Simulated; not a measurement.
Input

```yaml
crystal:
  lattice:
    - [-1.6061278547, 1.6061278547, 1.6061278547]
    - [1.6061278547, -1.6061278547, 1.6061278547]
    - [1.6061278547, 1.6061278547, -1.6061278547]
  atoms:
    - { symbol: Ti, position: [0.0, 0.0, 0.0] }
hamiltonian:
  xc: r2scan
  pseudopotentials:
    kind: paw
    paw:
      Ti: "pseudopotentials/Ti.paw"
basis:
  ecutwfc: 500
  fft_grid_basis: typed
kpoints:
  mp_grid: { grid: [15, 15, 15], shift: [0, 0, 0] }
magnetization:
  spin_polarized: false
scf:
  occupations: { method: fermi_dirac, width: 0.1 }
  lower_state_search: "off"
output:
  stress: true
```

and its output:

```
Engine: dft, x86_64-unknown-linux-gnu
Pseudopotentials: kind: paw
Pseudopotential: Ti, paw, valence charge 12, recommended cutoff 500 eV (meta_gga) 
Functional definition: r2SCAN
  parameter k0 = 0.174
  parameter k1 = 0.065
  parameter a1 = 4.9479
  exchange = r2scan_x(k0 = k0, k1 = k1, a1 = a1)
  correlation = r2scan_c
Crystal: 1 atoms, lattice volume = 16.573 Å³
Basis set: ecut = 500 eV, 429 PW (Γ), exchange–correlation on 96×96×96 points (64 copies of the dense FFT grid, shifted against one another)
Bands: 10, of which v1, the nominal top of the filled ones, is band 6 counted from 1 (5 counted from 0)
Symmetry: 48 space group operations
Space group: Im-3m (ITA 229), of the structure as read, at distance tolerance 2.5e-5 Å
k-points: 120 of 3375
Non-local potential: Ti, projectors of the file, l = 0: 3, l = 1: 2, l = 2: 3, l = 3: 1
PAW form: soft (Blöchl's): semilocal exchange-correlation on the pseudo side does not see the compensation charge
PAW frozen core: Ti, regenerated for the run's functional (the file was generated under x = pbe(κ = 0.804, μ = 0.2195149727645171), c = pbe(β = 0.06672455060314922))
PAW one-centre angular grid: Ti, 590 points (default); XC on 160 Gauss nodes
Initial density: superposition of atomic densities (neutral atoms: chi_scale 0, normalization atom), corrected by the library's trained network
Initial wavefunctions: pseudopotential atomic-orbital guess
Functional: x = r2scan, c = r2scan; τ floored in thin density (d = 2e-4 eV/Å³)
SCF iter   1: F=-2504.242045 eV  HF=-2504.233079 eV  |F-HF|=8.97e-3  |Δ(HF+E_count)|=         —  Δρ=1.40e-2  dr2=2.72e-2  dr2_τ=8.13e-3  ethr=1.77e-3  ⟨swp⟩=4.6  Hψ=6573  notcnv=0
SCF iter   2: F=-2504.259042 eV  HF=-2504.259602 eV  |F-HF|=5.60e-4  |Δ(HF+E_count)|=   2.65e-2  Δρ=4.38e-3  dr2=1.91e-3  dr2_τ=6.01e-4  ethr=2.26e-4  ⟨swp⟩=2.6  Hψ=3194  notcnv=0
SCF iter   3: F=-2504.259869 eV  HF=-2504.259489 eV  |F-HF|=3.80e-4  |Δ(HF+E_count)|=   1.13e-4  Δρ=1.98e-3  dr2=2.15e-4  dr2_τ=5.94e-5  ethr=1.59e-5  ⟨swp⟩=2.8  Hψ=1985  notcnv=0
SCF iter   4: F=-2504.259915 eV  HF=-2504.259905 eV  |F-HF|=1.05e-5  |Δ(HF+E_count)|=   4.16e-4  Δρ=2.77e-4  dr2=6.71e-6  dr2_τ=7.66e-7  ethr=1.80e-6  ⟨swp⟩=2.0  Hψ=1828  notcnv=0
SCF iter   5: F=-2504.259917 eV  HF=-2504.259917 eV  |F-HF|=4.14e-7  |Δ(HF+E_count)|=   1.21e-5  Δρ=5.46e-5  dr2=2.41e-7  dr2_τ=1.01e-8  ethr=5.59e-8  ⟨swp⟩=2.7  Hψ=1922  notcnv=0
SCF iter   6: F=-2504.259918 eV  HF=-2504.259918 eV  |F-HF|=1.19e-9  |Δ(HF+E_count)|=   4.68e-7  Δρ=3.64e-6  dr2=7.29e-10  dr2_τ=8.96e-11  ethr=8.33e-10  ⟨swp⟩=4.0  Hψ=3439  notcnv=0
SCF 1 converged in 6 iterations: F = -2504.259918 eV  dr2 = 7.29e-10
SCF converged after 6 iterations
Free energy (F): -2504.259918 eV
Harris-Foulkes:  -2504.259918 eV  (|F-HF|=1.19e-9)
Internal energy: -2504.190460 eV  (E = F + TS)
E sigma→0 (E₀):  -2504.225189 eV
Entropy (-TS):   -0.069457 eV (-69.457 meV/atom)
Fermi energy:    13.880934 eV
--- Per-component energies (eV) ---
  E_band       = -160.412147
  E_kinetic    = 273.889913
  E_local      = -784.187670  (includes V_loc(G=0)·N_el)
  E_nonlocal   = 7.731458
  E_hartree    = 323.444016
  E_xc         = -93.139037
  E_vxc        = -133.194684  (∫ρ·V_xc dr)
  E_paw        = -1057.091718  (= ΣΔE_a)
  E_vpaw       = -180.723071  (= ΣTr[D̂ρ^β])
  E_aug_tail   = 0.000093  (compensation charges beyond the density's cutoff)
  E_vtau       = 9.184499  (kinetic-family band-sum trace: ∫τ·v_τ [+ j·A + Jᵃ·Aᵃ] dr)
  E_ewald      = -1174.584058
  E_core_change = -0.253457  (= ΣΔE_core)
  E_smearing   = -0.069457  (= −TS)
  E_closure    = 0.000000  (closes the sum)
  Σ components = -2504.259918   (vs F -2504.259918, Δ=0.00e0)
--- Stress (GPa, compression-positive) ---
        4.776170       0.000000      -0.000000
        0.000000       4.776170      -0.000000
        0.000000      -0.000000       4.776170
  P = ⅓ Tr σ = 4.7762 GPa (47.762 kbar)
```

Command:

```sh
dft run input.yaml --threads 1 --pin off --max-ram 3584MiB --backend cpu --events-out ev --progress --plain --runs-dir out
```

On 1 thread of Intel(R) Xeon(R) Platinum 8259CL CPU @ 2.50GHz (Skylake/Cascade Lake) (shared host) this took about 5.3 s of wall time and 5.2 s of CPU time.
